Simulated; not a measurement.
## 93Nb nuclear quadrupole resonance in LiNbO3 at a changed volume

Cell: an entry of the Crystallography Open Database (COD), relaxed with PBE at fixed cell and then changed (volume scaled by 1.02, ions relaxed).

Space group R3c:H (No. 161); a = 5.1843, c = 13.9571 Å, γ = 120.00°.

```csv
site,Wyckoff,site symmetry,x,y,z
Li,6a,3.,0.0000,0.0000,0.7232
Nb,6a,3.,0.0000,0.0000,0.0042
O,18b,1,0.6757,0.7133,0.6078
```

One atom of each set is listed; the run and its k-mesh use a cell of 10 atoms with edges of 5.53, 5.53, 5.53 Å.

Computed with an electronic-structure code: DFT, PBE, plane waves and PAW, scalar-relativistic, 420 eV cutoff, Γ-centred 7×7×7 k-points, Fermi–Dirac smearing 0.02 eV.

93Nb: I = 9/2, Q = -320.0 mb (year-2017 value). Static lattice, zero field.

Task: The simulated lines lie at 1.03, 2.06, 3.09, 4.12 MHz. What are |C_Q|, η and |V_zz| at Nb?

Result: For I = 9/2 and η = 0 the lines are |C_Q|/24 times 1, 2, 3 and 4; η shifts the lowest up most. Here |C_Q| = 24.7 MHz, η = 0.00 and |V_zz| = 3.19 × 10²¹ V/m². The calculation gives V_zz positive; the lines don't show the sign. The site has 6 O at 1.89–2.15 Å.

An axis of threefold or higher order runs through Nb, so V_zz lies along it and η is zero.

Without spin–orbit coupling (the program notes it for Nb) the gradients can shift by some per cent, and by up to a factor of two, as the program warns.

The relaxation (4 steps) took 27 s of wall time (95 s of CPU time) and 0.65 GiB at its peak, on 4 threads of Intel Xeon Platinum 8259CL CPU @ 2.50GHz (Skylake/Cascade Lake) (x86_64; 16 cores open to the job, memory cap 8.0 GiB, no GPU), a shared host with a load of 0.6 a core.
